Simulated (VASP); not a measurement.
# InAs: parallel tempering

InAs, F-43m (no. 216), 64 atoms in the cell. PBE, parallel tempering; PAW potentials In, As (PBE set).

Ensemble: parallel tempering; Forces from: machine-learned force field; Force field trained on: 32 atoms, 2x2x2 mesh; Temperatures (K): 400, 420, 441, 463; Steps between swap attempts: 20.

## Input

01/INCAR:
```
ML_LMLFF = .TRUE.
ML_MODE = run
ML_OUTBLOCK = 10
IBRION = 0
ISYM = 0
ISIF = 2
NSW = 20000
POTIM = 3.0
MDALGO = 3
LANGEVIN_GAMMA = 10 10
RANDOM_SEED = 100684 0 0
IMAGES = 4
LTEMPER = .TRUE.
NTEMPER = 20
TEBEG = 400
TEEND = 400
```

02/INCAR:
```
ML_LMLFF = .TRUE.
ML_MODE = run
ML_OUTBLOCK = 10
IBRION = 0
ISYM = 0
ISIF = 2
NSW = 20000
POTIM = 3.0
MDALGO = 3
LANGEVIN_GAMMA = 10 10
RANDOM_SEED = 100685 0 0
IMAGES = 4
LTEMPER = .TRUE.
NTEMPER = 20
TEBEG = 420
TEEND = 420
```

03/INCAR:
```
ML_LMLFF = .TRUE.
ML_MODE = run
ML_OUTBLOCK = 10
IBRION = 0
ISYM = 0
ISIF = 2
NSW = 20000
POTIM = 3.0
MDALGO = 3
LANGEVIN_GAMMA = 10 10
RANDOM_SEED = 100686 0 0
IMAGES = 4
LTEMPER = .TRUE.
NTEMPER = 20
TEBEG = 441
TEEND = 441
```

04/INCAR:
```
ML_LMLFF = .TRUE.
ML_MODE = run
ML_OUTBLOCK = 10
IBRION = 0
ISYM = 0
ISIF = 2
NSW = 20000
POTIM = 3.0
MDALGO = 3
LANGEVIN_GAMMA = 10 10
RANDOM_SEED = 100687 0 0
IMAGES = 4
LTEMPER = .TRUE.
NTEMPER = 20
TEBEG = 463
TEEND = 463
```

INCAR:
```
SYSTEM = InAs
ML_LMLFF = .TRUE.       
ML_MODE  = run          
ML_OUTBLOCK= 10           
IBRION   = 0              ! ionic algorithm
ISYM     = 0            
ISIF     = 2              ! what is computed and relaxed
NSW      = 20000          ! ionic steps
POTIM    = 3.0            ! step
MDALGO   = 3            
LANGEVIN_GAMMA= 10 10        
RANDOM_SEED= 100684 0 0   
IMAGES   = 4            
LTEMPER  = .TRUE.       
NTEMPER  = 20           
TEBEG    = 400          
TEEND    = 400           
```

KPOINTS:
```
k-points
0
Gamma
  1 1 1
```

01/POSCAR:
```
InAs
1.0
   12.0720000000      0.0000000000      0.0000000000
    0.0000000000     12.0720000000      0.0000000000
    0.0000000000      0.0000000000     12.0720000000
In As
32 32
Direct
    0.0000000000      0.0000000000      0.0000000000
    0.0000000000      0.0000000000      0.5000000000
    0.0000000000      0.5000000000      0.0000000000
    0.0000000000      0.5000000000      0.5000000000
    0.5000000000      0.0000000000      0.0000000000
    0.5000000000      0.0000000000      0.5000000000
    0.5000000000      0.5000000000      0.0000000000
    0.5000000000      0.5000000000      0.5000000000
    0.0000000000      0.2500000000      0.2500000000
    0.0000000000      0.2500000000      0.7500000000
    0.0000000000      0.7500000000      0.2500000000
    0.0000000000      0.7500000000      0.7500000000
    0.5000000000      0.2500000000      0.2500000000
    0.5000000000      0.2500000000      0.7500000000
    0.5000000000      0.7500000000      0.2500000000
    0.5000000000      0.7500000000      0.7500000000
    0.2500000000      0.0000000000      0.2500000000
    0.2500000000      0.0000000000      0.7500000000
    0.2500000000      0.5000000000      0.2500000000
    0.2500000000      0.5000000000      0.7500000000
    0.7500000000      0.0000000000      0.2500000000
    0.7500000000      0.0000000000      0.7500000000
    0.7500000000      0.5000000000      0.2500000000
    0.7500000000      0.5000000000      0.7500000000
    0.2500000000      0.2500000000      0.0000000000
    0.2500000000      0.2500000000      0.5000000000
    0.2500000000      0.7500000000      0.0000000000
    0.2500000000      0.7500000000      0.5000000000
    0.7500000000      0.2500000000      0.0000000000
    0.7500000000      0.2500000000      0.5000000000
    0.7500000000      0.7500000000      0.0000000000
    0.7500000000      0.7500000000      0.5000000000
    0.1250000000      0.1250000000      0.1250000000
    0.1250000000      0.1250000000      0.6250000000
    0.1250000000      0.6250000000      0.1250000000
    0.1250000000      0.6250000000      0.6250000000
    0.6250000000      0.1250000000      0.1250000000
    0.6250000000      0.1250000000      0.6250000000
    0.6250000000      0.6250000000      0.1250000000
    0.6250000000      0.6250000000      0.6250000000
    0.1250000000      0.3750000000      0.3750000000
    0.1250000000      0.3750000000      0.8750000000
    0.1250000000      0.8750000000      0.3750000000
    0.1250000000      0.8750000000      0.8750000000
    0.6250000000      0.3750000000      0.3750000000
    0.6250000000      0.3750000000      0.8750000000
    0.6250000000      0.8750000000      0.3750000000
    0.6250000000      0.8750000000      0.8750000000
    0.3750000000      0.1250000000      0.3750000000
    0.3750000000      0.1250000000      0.8750000000
    0.3750000000      0.6250000000      0.3750000000
    0.3750000000      0.6250000000      0.8750000000
    0.8750000000      0.1250000000      0.3750000000
    0.8750000000      0.1250000000      0.8750000000
    0.8750000000      0.6250000000      0.3750000000
    0.8750000000      0.6250000000      0.8750000000
    0.3750000000      0.3750000000      0.1250000000
    0.3750000000      0.3750000000      0.6250000000
    0.3750000000      0.8750000000      0.1250000000
    0.3750000000      0.8750000000      0.6250000000
    0.8750000000      0.3750000000      0.1250000000
    0.8750000000      0.3750000000      0.6250000000
    0.8750000000      0.8750000000      0.1250000000
    0.8750000000      0.8750000000      0.6250000000
```

02/POSCAR:
```
InAs
1.0
   12.0720000000      0.0000000000      0.0000000000
    0.0000000000     12.0720000000      0.0000000000
    0.0000000000      0.0000000000     12.0720000000
In As
32 32
Direct
    0.0000000000      0.0000000000      0.0000000000
    0.0000000000      0.0000000000      0.5000000000
    0.0000000000      0.5000000000      0.0000000000
    0.0000000000      0.5000000000      0.5000000000
    0.5000000000      0.0000000000      0.0000000000
    0.5000000000      0.0000000000      0.5000000000
    0.5000000000      0.5000000000      0.0000000000
    0.5000000000      0.5000000000      0.5000000000
    0.0000000000      0.2500000000      0.2500000000
    0.0000000000      0.2500000000      0.7500000000
    0.0000000000      0.7500000000      0.2500000000
    0.0000000000      0.7500000000      0.7500000000
    0.5000000000      0.2500000000      0.2500000000
    0.5000000000      0.2500000000      0.7500000000
    0.5000000000      0.7500000000      0.2500000000
    0.5000000000      0.7500000000      0.7500000000
    0.2500000000      0.0000000000      0.2500000000
    0.2500000000      0.0000000000      0.7500000000
    0.2500000000      0.5000000000      0.2500000000
    0.2500000000      0.5000000000      0.7500000000
    0.7500000000      0.0000000000      0.2500000000
    0.7500000000      0.0000000000      0.7500000000
    0.7500000000      0.5000000000      0.2500000000
    0.7500000000      0.5000000000      0.7500000000
    0.2500000000      0.2500000000      0.0000000000
    0.2500000000      0.2500000000      0.5000000000
    0.2500000000      0.7500000000      0.0000000000
    0.2500000000      0.7500000000      0.5000000000
    0.7500000000      0.2500000000      0.0000000000
    0.7500000000      0.2500000000      0.5000000000
    0.7500000000      0.7500000000      0.0000000000
    0.7500000000      0.7500000000      0.5000000000
    0.1250000000      0.1250000000      0.1250000000
    0.1250000000      0.1250000000      0.6250000000
    0.1250000000      0.6250000000      0.1250000000
    0.1250000000      0.6250000000      0.6250000000
    0.6250000000      0.1250000000      0.1250000000
    0.6250000000      0.1250000000      0.6250000000
    0.6250000000      0.6250000000      0.1250000000
    0.6250000000      0.6250000000      0.6250000000
    0.1250000000      0.3750000000      0.3750000000
    0.1250000000      0.3750000000      0.8750000000
    0.1250000000      0.8750000000      0.3750000000
    0.1250000000      0.8750000000      0.8750000000
    0.6250000000      0.3750000000      0.3750000000
    0.6250000000      0.3750000000      0.8750000000
    0.6250000000      0.8750000000      0.3750000000
    0.6250000000      0.8750000000      0.8750000000
    0.3750000000      0.1250000000      0.3750000000
    0.3750000000      0.1250000000      0.8750000000
    0.3750000000      0.6250000000      0.3750000000
    0.3750000000      0.6250000000      0.8750000000
    0.8750000000      0.1250000000      0.3750000000
    0.8750000000      0.1250000000      0.8750000000
    0.8750000000      0.6250000000      0.3750000000
    0.8750000000      0.6250000000      0.8750000000
    0.3750000000      0.3750000000      0.1250000000
    0.3750000000      0.3750000000      0.6250000000
    0.3750000000      0.8750000000      0.1250000000
    0.3750000000      0.8750000000      0.6250000000
    0.8750000000      0.3750000000      0.1250000000
    0.8750000000      0.3750000000      0.6250000000
    0.8750000000      0.8750000000      0.1250000000
    0.8750000000      0.8750000000      0.6250000000
```

03/POSCAR:
```
InAs
1.0
   12.0720000000      0.0000000000      0.0000000000
    0.0000000000     12.0720000000      0.0000000000
    0.0000000000      0.0000000000     12.0720000000
In As
32 32
Direct
    0.0000000000      0.0000000000      0.0000000000
    0.0000000000      0.0000000000      0.5000000000
    0.0000000000      0.5000000000      0.0000000000
    0.0000000000      0.5000000000      0.5000000000
    0.5000000000      0.0000000000      0.0000000000
    0.5000000000      0.0000000000      0.5000000000
    0.5000000000      0.5000000000      0.0000000000
    0.5000000000      0.5000000000      0.5000000000
    0.0000000000      0.2500000000      0.2500000000
    0.0000000000      0.2500000000      0.7500000000
    0.0000000000      0.7500000000      0.2500000000
    0.0000000000      0.7500000000      0.7500000000
    0.5000000000      0.2500000000      0.2500000000
    0.5000000000      0.2500000000      0.7500000000
    0.5000000000      0.7500000000      0.2500000000
    0.5000000000      0.7500000000      0.7500000000
    0.2500000000      0.0000000000      0.2500000000
    0.2500000000      0.0000000000      0.7500000000
    0.2500000000      0.5000000000      0.2500000000
    0.2500000000      0.5000000000      0.7500000000
    0.7500000000      0.0000000000      0.2500000000
    0.7500000000      0.0000000000      0.7500000000
    0.7500000000      0.5000000000      0.2500000000
    0.7500000000      0.5000000000      0.7500000000
    0.2500000000      0.2500000000      0.0000000000
    0.2500000000      0.2500000000      0.5000000000
    0.2500000000      0.7500000000      0.0000000000
    0.2500000000      0.7500000000      0.5000000000
    0.7500000000      0.2500000000      0.0000000000
    0.7500000000      0.2500000000      0.5000000000
    0.7500000000      0.7500000000      0.0000000000
    0.7500000000      0.7500000000      0.5000000000
    0.1250000000      0.1250000000      0.1250000000
    0.1250000000      0.1250000000      0.6250000000
    0.1250000000      0.6250000000      0.1250000000
    0.1250000000      0.6250000000      0.6250000000
    0.6250000000      0.1250000000      0.1250000000
    0.6250000000      0.1250000000      0.6250000000
    0.6250000000      0.6250000000      0.1250000000
    0.6250000000      0.6250000000      0.6250000000
    0.1250000000      0.3750000000      0.3750000000
    0.1250000000      0.3750000000      0.8750000000
    0.1250000000      0.8750000000      0.3750000000
    0.1250000000      0.8750000000      0.8750000000
    0.6250000000      0.3750000000      0.3750000000
    0.6250000000      0.3750000000      0.8750000000
    0.6250000000      0.8750000000      0.3750000000
    0.6250000000      0.8750000000      0.8750000000
    0.3750000000      0.1250000000      0.3750000000
    0.3750000000      0.1250000000      0.8750000000
    0.3750000000      0.6250000000      0.3750000000
    0.3750000000      0.6250000000      0.8750000000
    0.8750000000      0.1250000000      0.3750000000
    0.8750000000      0.1250000000      0.8750000000
    0.8750000000      0.6250000000      0.3750000000
    0.8750000000      0.6250000000      0.8750000000
    0.3750000000      0.3750000000      0.1250000000
    0.3750000000      0.3750000000      0.6250000000
    0.3750000000      0.8750000000      0.1250000000
    0.3750000000      0.8750000000      0.6250000000
    0.8750000000      0.3750000000      0.1250000000
    0.8750000000      0.3750000000      0.6250000000
    0.8750000000      0.8750000000      0.1250000000
    0.8750000000      0.8750000000      0.6250000000
```

04/POSCAR:
```
InAs
1.0
   12.0720000000      0.0000000000      0.0000000000
    0.0000000000     12.0720000000      0.0000000000
    0.0000000000      0.0000000000     12.0720000000
In As
32 32
Direct
    0.0000000000      0.0000000000      0.0000000000
    0.0000000000      0.0000000000      0.5000000000
    0.0000000000      0.5000000000      0.0000000000
    0.0000000000      0.5000000000      0.5000000000
    0.5000000000      0.0000000000      0.0000000000
    0.5000000000      0.0000000000      0.5000000000
    0.5000000000      0.5000000000      0.0000000000
    0.5000000000      0.5000000000      0.5000000000
    0.0000000000      0.2500000000      0.2500000000
    0.0000000000      0.2500000000      0.7500000000
    0.0000000000      0.7500000000      0.2500000000
    0.0000000000      0.7500000000      0.7500000000
    0.5000000000      0.2500000000      0.2500000000
    0.5000000000      0.2500000000      0.7500000000
    0.5000000000      0.7500000000      0.2500000000
    0.5000000000      0.7500000000      0.7500000000
    0.2500000000      0.0000000000      0.2500000000
    0.2500000000      0.0000000000      0.7500000000
    0.2500000000      0.5000000000      0.2500000000
    0.2500000000      0.5000000000      0.7500000000
    0.7500000000      0.0000000000      0.2500000000
    0.7500000000      0.0000000000      0.7500000000
    0.7500000000      0.5000000000      0.2500000000
    0.7500000000      0.5000000000      0.7500000000
    0.2500000000      0.2500000000      0.0000000000
    0.2500000000      0.2500000000      0.5000000000
    0.2500000000      0.7500000000      0.0000000000
    0.2500000000      0.7500000000      0.5000000000
    0.7500000000      0.2500000000      0.0000000000
    0.7500000000      0.2500000000      0.5000000000
    0.7500000000      0.7500000000      0.0000000000
    0.7500000000      0.7500000000      0.5000000000
    0.1250000000      0.1250000000      0.1250000000
    0.1250000000      0.1250000000      0.6250000000
    0.1250000000      0.6250000000      0.1250000000
    0.1250000000      0.6250000000      0.6250000000
    0.6250000000      0.1250000000      0.1250000000
    0.6250000000      0.1250000000      0.6250000000
    0.6250000000      0.6250000000      0.1250000000
    0.6250000000      0.6250000000      0.6250000000
    0.1250000000      0.3750000000      0.3750000000
    0.1250000000      0.3750000000      0.8750000000
    0.1250000000      0.8750000000      0.3750000000
    0.1250000000      0.8750000000      0.8750000000
    0.6250000000      0.3750000000      0.3750000000
    0.6250000000      0.3750000000      0.8750000000
    0.6250000000      0.8750000000      0.3750000000
    0.6250000000      0.8750000000      0.8750000000
    0.3750000000      0.1250000000      0.3750000000
    0.3750000000      0.1250000000      0.8750000000
    0.3750000000      0.6250000000      0.3750000000
    0.3750000000      0.6250000000      0.8750000000
    0.8750000000      0.1250000000      0.3750000000
    0.8750000000      0.1250000000      0.8750000000
    0.8750000000      0.6250000000      0.3750000000
    0.8750000000      0.6250000000      0.8750000000
    0.3750000000      0.3750000000      0.1250000000
    0.3750000000      0.3750000000      0.6250000000
    0.3750000000      0.8750000000      0.1250000000
    0.3750000000      0.8750000000      0.6250000000
    0.8750000000      0.3750000000      0.1250000000
    0.8750000000      0.3750000000      0.6250000000
    0.8750000000      0.8750000000      0.1250000000
    0.8750000000      0.8750000000      0.6250000000
```

Commands:
```
cat potpaw_PBE.64/In/POTCAR potpaw_PBE.64/As/POTCAR > POTCAR
cp ../ML_FF ML_FF
cp ../ML_FF 01/ML_FF
cp ../ML_FF 02/ML_FF
cp ../ML_FF 03/ML_FF
cp ../ML_FF 04/ML_FF
mpirun -np 8 vasp_std > vasp.out
```

## Result

Mean potential energy by target temperature, over all images (they swap their temperatures):

| Target temperature (K) | Mean potential energy (eV/atom) |
|---|---|
| 400 | -3.7712 |
| 420 | -3.7685 |
| 441 | -3.7657 |
| 463 | -3.7629 |

01/OSZICAR:
```
10 T=   171. E= -.24140647E+03 F= -.24282151E+03 E0= -.24282151E+03  EK= 0.14150E+01 SP= 0.00E+00 SK= 0.00E+00
     20 T=   315. E= -.24043758E+03 F= -.24304037E+03 E0= -.24304037E+03  EK= 0.26028E+01 SP= 0.00E+00 SK= 0.00E+00
[... electronic steps left out from here on, one line in 133 kept ...]
     30 T=   279. E= -.24045871E+03 F= -.24276406E+03 E0= -.24276406E+03  EK= 0.23053E+01 SP= 0.00E+00 SK= 0.00E+00
   1460 T=   485. E= -.23635425E+03 F= -.24036433E+03 E0= -.24036433E+03  EK= 0.40101E+01 SP= 0.00E+00 SK= 0.00E+00
   2880 T=   529. E= -.23645510E+03 F= -.24082861E+03 E0= -.24082861E+03  EK= 0.43735E+01 SP= 0.00E+00 SK= 0.00E+00
   4310 T=   362. E= -.23886728E+03 F= -.24186061E+03 E0= -.24186061E+03  EK= 0.29933E+01 SP= 0.00E+00 SK= 0.00E+00
   5730 T=   450. E= -.23743739E+03 F= -.24116135E+03 E0= -.24116135E+03  EK= 0.37240E+01 SP= 0.00E+00 SK= 0.00E+00
   7160 T=   307. E= -.23885196E+03 F= -.24138873E+03 E0= -.24138873E+03  EK= 0.25368E+01 SP= 0.00E+00 SK= 0.00E+00
   8580 T=   454. E= -.23723693E+03 F= -.24099202E+03 E0= -.24099202E+03  EK= 0.37551E+01 SP= 0.00E+00 SK= 0.00E+00
  10010 T=   410. E= -.23761052E+03 F= -.24100042E+03 E0= -.24100042E+03  EK= 0.33899E+01 SP= 0.00E+00 SK= 0.00E+00
  11440 T=   456. E= -.23728630E+03 F= -.24105788E+03 E0= -.24105788E+03  EK= 0.37716E+01 SP= 0.00E+00 SK= 0.00E+00
  12860 T=   421. E= -.23714603E+03 F= -.24063051E+03 E0= -.24063051E+03  EK= 0.34845E+01 SP= 0.00E+00 SK= 0.00E+00
  14290 T=   409. E= -.23787508E+03 F= -.24125612E+03 E0= -.24125612E+03  EK= 0.33810E+01 SP= 0.00E+00 SK= 0.00E+00
  15710 T=   473. E= -.23750644E+03 F= -.24142016E+03 E0= -.24142016E+03  EK= 0.39137E+01 SP= 0.00E+00 SK= 0.00E+00
  17140 T=   467. E= -.23633330E+03 F= -.24019753E+03 E0= -.24019753E+03  EK= 0.38642E+01 SP= 0.00E+00 SK= 0.00E+00
  18560 T=   473. E= -.23715827E+03 F= -.24107280E+03 E0= -.24107280E+03  EK= 0.39145E+01 SP= 0.00E+00 SK= 0.00E+00
  19990 T=   365. E= -.23783548E+03 F= -.24085455E+03 E0= -.24085455E+03  EK= 0.30191E+01 SP= 0.00E+00 SK= 0.00E+00
  20000 T=   407. E= -.23750082E+03 F= -.24086697E+03 E0= -.24086697E+03  EK= 0.33661E+01 SP= 0.00E+00 SK= 0.00E+00
```

Limits: the forces come from a machine-learned force field (ML_FF) trained on 32 atoms, 2x2x2 mesh in a run that isn't shown, not from a calculation at each step.

VASP 6.6.1 took 308 s on 8 cores (Intel Xeon Platinum 8375C @ 2.90GHz (Ice Lake)), a shared host.
